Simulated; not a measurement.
# How far is this Ga5As2P3 from the hull?

Method: DFT PBE, scalar-relativistic, plane waves, PAW. All cells share a 420 eV cutoff and Γ-centred k meshes spaced at most about 0.3 Å⁻¹ (2π included). No spin polarisation.

Formation energies are uncorrected and refer to the elements' standard structures at the same level. The references include black phosphorus.

All energies are static (0 K, no zero-point motion). The reference forms of As and P are held partly by dispersion forces, which this level lacks.

The competitors are the elements and 5 reference phases of this chemical system (from databases or known types: AsP, Ga2AsP, Ga3As, GaAs, GaP), relaxed at the same level; other known phases may be missing.

The candidate was reached from: P and As ordered on zinc blende sites.

Space group I-4m2 (No. 119). a = 3.958 Å, b = 3.958 Å, c = 28.033 Å, α = 90.00°, β = 90.00°, γ = 90.00°
```csv
atom,site,symmetry,x,y,z
Ga,4e,2mm.,0.5000,0.5000,0.0970
Ga,4e,2mm.,0.0000,0.0000,0.2014
Ga,2a,-4m2,0.0000,0.0000,0.0000
P,2d,-4m2,0.5000,0.0000,0.2500
P,4f,2mm.,0.5000,0.0000,0.4515
As,4f,2mm.,0.0000,0.5000,0.3508
```

The lowest competing mixture at this composition:

| phase | space group | source | share of atoms | ΔE_f (eV/atom) |
| --- | --- | --- | --- | --- |
| GaAs | F-43m (No. 216) | COD | 0.4000 | -0.352 |
| GaP | F-43m (No. 216) | Materials Project | 0.6000 | -0.432 |

Q: What are the hull's energy here, the candidate's formation energy and its margin?

A: The hull lies at -0.400 eV/atom, the weighted sum of the last column. The candidate has -0.392 eV/atom, which is 8 meV/atom above it. The candidate matches no cell in the subsets of the Crystallography Open Database and the Materials Project at hand. That margin is within the range where metastable phases are often made. Whether it is a true minimum wasn't tested by phonons.
